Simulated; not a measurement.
Trial structure of ScAl3N4, not yet relaxed:

Space group I-42m (No. 121). a = 4.739 Å, b = 4.739 Å, c = 9.479 Å, α = 90.00°, β = 90.00°, γ = 90.00°
```json
{"atom": "Sc", "site": "2a", "symmetry": "-42m", "x": "0.0000", "y": "0.0000", "z": "0.0000"}
{"atom": "Al", "site": "4d", "symmetry": "-4..", "x": "0.0000", "y": "0.5000", "z": "0.2500"}
{"atom": "Al", "site": "2b", "symmetry": "-42m", "x": "0.5000", "y": "0.5000", "z": "0.0000"}
{"atom": "N", "site": "8i", "symmetry": "..m", "x": "0.2500", "y": "0.7500", "z": "0.3750"}
```

Theory: DFT PBE, scalar-relativistic, plane waves, PAW. Cutoff 420 eV; k points 6×6×6 on the computed 8-atom cell (Γ-centred); Gaussian smearing, width 0.10 eV; no spin polarisation.

Energies over the elements count from the elements' standard structures at the same level (N₂ as a molecule), with no fitted energy shifts.

Q: What does a single point on this coarse mesh give?

A: The pressure is -16.3 GPa (the mean over three directions, positive in compression), the largest force is 2.05 eV/Å, and the energy is −1.18 eV/atom against the elements. The shortest distance is 2.05 Å.

Q: How much does it gain on relaxing, and where does it end?

A: Relaxing gains about 0.17 eV/atom in 10 ionic steps and ends at −1.346 eV/atom on the finer mesh. The symmetry stays I-42m (No. 121). The volume per atom shrinks by 12.9 %, from 13.3 to 11.6 Å³. The shortest distance goes from 2.05 Å (Al–N and Sc–N) to 1.91 Å (Al–N). Conventional cell: a = 4.542 Å, c = 8.988 Å. Sc is surrounded by 4 N at 2.08 Å and 12 Al at 3.19–3.21 Å; Al on a site of symmetry -4 is surrounded by 4 N at 1.93 Å, 4 Sc at 3.19 Å and 8 Al at 3.19–3.21 Å; N is surrounded by 3 Al at 1.91–1.93 Å and 1 Sc at 2.08 Å; 1 more site not described.

The last run used an 8×8×8 mesh for its 8-atom cell and Gaussian smearing of 0.02 eV. The relaxation can't lower the symmetry of the start. A structure relaxed within its symmetry needn't be a true minimum. Another cell of ScAl3N4 relaxed alike, in P3m1, lies 21 meV/atom lower, so this cell isn't the stable form at this level.

Wall time of the runs with 8 atoms in the input, where recorded: PBE single point, 8.9 s; PBE cell relaxation (3 runs), 54 to 71 s each. They ran on one thread of Arm Neoverse V1. Launch command: `dft run input.yaml --threads 1 --pin off --max-ram 2560MiB --backend cpu --events-out ev --progress --plain --runs-dir out`. The times give a sense of scale, and aren't a controlled comparison. The hosts were shared with other jobs. The program was a development build.
